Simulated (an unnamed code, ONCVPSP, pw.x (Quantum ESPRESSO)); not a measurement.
What a changed setting does to a pw.x run (sc H)

Potential: optimised norm-conserving Vanderbilt (ONCV), ONCVPSP 4.0.1.1 (patched build), PBEsol; core none, reference 1s1; waves: 1s: rc 0.75 bohr, ncon 3, nbas 6, qcut 7.7 1/bohr, 1 projector; p scattering state at 0.03 Ha: rc 0.80 bohr, ncon 4, nbas 9, qcut 10.7 1/bohr, 1 projector; local part: polynomial inside 0.65 bohr (lpopt 5, dvloc0 0 Ha); core correction: none.

The reference run (k-mesh 18³, cutoffs 125/500 Ry, Fermi–Dirac 0.01 Ry, mixing_beta 0.4, conv_thr 1e-9, no spin) gives 0.57 GPa at 2.993 Å³/atom, where all-electron LAPW gives 1.30 GPa. This run, with its own iteration cap, changes occupations to fixed, a wrong or extreme entry chosen on purpose.

```
&control
  calculation='scf', prefix='x', pseudo_dir='./', outdir='./tmp', tstress=.true., disk_io='none'
/
&system
  ibrav=0, nat=1, ntyp=1, ecutwfc=125, ecutrho=500, nbnd=7,
  occupations='fixed'
/
&electrons
  conv_thr=1e-09, mixing_beta=0.4, electron_maxstep=70
/
ATOMIC_SPECIES
H 1.0 H.UPF
CELL_PARAMETERS angstrom
  1.44112695 0.00000000 0.00000000
  0.00000000 1.44112695 0.00000000
  0.00000000 0.00000000 1.44112695
ATOMIC_POSITIONS crystal
H 0.0000 0.0000 0.0000
K_POINTS automatic
18 18 18 0 0 0
```

```bash
pw.x < H.scf.in > H.scf.out
```

Problem. How does the run end?

Solution. It stops with "electrons: charge is wrong: smearing is needed".

```
Message from routine setup:
     the system is metallic, specify occupations
     Message from routine setup:
     using ibrav=0 with symmetry is DISCOURAGED, use correct ibrav instead
     lattice parameter (alat)  =       2.7233  a.u.
     unit-cell volume          =      20.1978 (a.u.)^3
     number of electrons       =         1.00
     number of Kohn-Sham states=            7
     kinetic-energy cutoff     =     125.0000  Ry
     charge density cutoff     =     500.0000  Ry
     scf convergence threshold =      1.0E-09
     Exchange-correlation= PBESOL
     number of k points=   220
     iteration #  1     ecut=   125.00 Ry     beta= 0.40
     Error in routine electrons (1):
     charge is wrong: smearing is needed
```

The run took about 1.9 s on one core of a shared host (Neoverse-N1, 64 threads, 124 GiB, load 55).

The version of Quantum ESPRESSO was 7.5.
